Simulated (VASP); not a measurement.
Write the native input for VASP 6.6.1 that does the following.

- Task: electric field gradients
- Functional: PBE
- Potentials or basis: VASP PAW PBE potentials, release 64 (Sb)
- Cutoff: 520 eV
- k mesh: 10 × 10 × 10
- Occupations: fermi-dirac, width 0.05 eV
- Spin: no spin polarisation
- Dipole correction: no
- Further INCAR settings: ALGO = Fast; EDIFF = 1e-08; NBANDS = 12

The structure of Sb lies in POSCAR:

```
Sb
1.0
    0.0000000000      3.4945307669      3.4945307669
    3.4945307669      0.0000000000      3.4945307669
    3.4945307669      3.4945307669      0.0000000000
Sb
2
Direct
    0.0000000000      0.0000000000      0.0000000000
    0.2500000000      0.2500000000      0.2500000000
```

This isn't the form of Sb at room conditions, which is rhombohedral.

One way to write it, as run:

INCAR

```
SYSTEM = Sb
PREC = Accurate
ENCUT = 520
EDIFF = 1E-8
ISMEAR = -1
SIGMA = 0.05
LREAL = .False.
LASPH = .True.
NELM = 100
ALGO = Fast
ISIF = 2
LWAVE = .False.
LCHARG = .False.
GGA = PE
LEFG = .True.
NBANDS = 12
```

KPOINTS

```
Automatic mesh
0
Gamma
  10 10 10
  0 0 0
```

Potentials or basis: VASP PAW PBE potentials, release 64 (Sb).

The run is started by

```sh
$ cat potpaw_PBE.64/Sb/POTCAR > POTCAR
$ mpirun -np 1 vasp_std > vasp.out
```

It gave:

```yaml
Pressure: 0.0 GPa
Band_gap_on_the_k_mesh: none (metal or under the smearing width)
```

Run time: 110 s on 1 thread of Intel(R) Xeon(R) Platinum 8175M CPU @ 2.50GHz (Skylake/Cascade Lake), with other jobs on the host, peak memory 0.25 GiB.
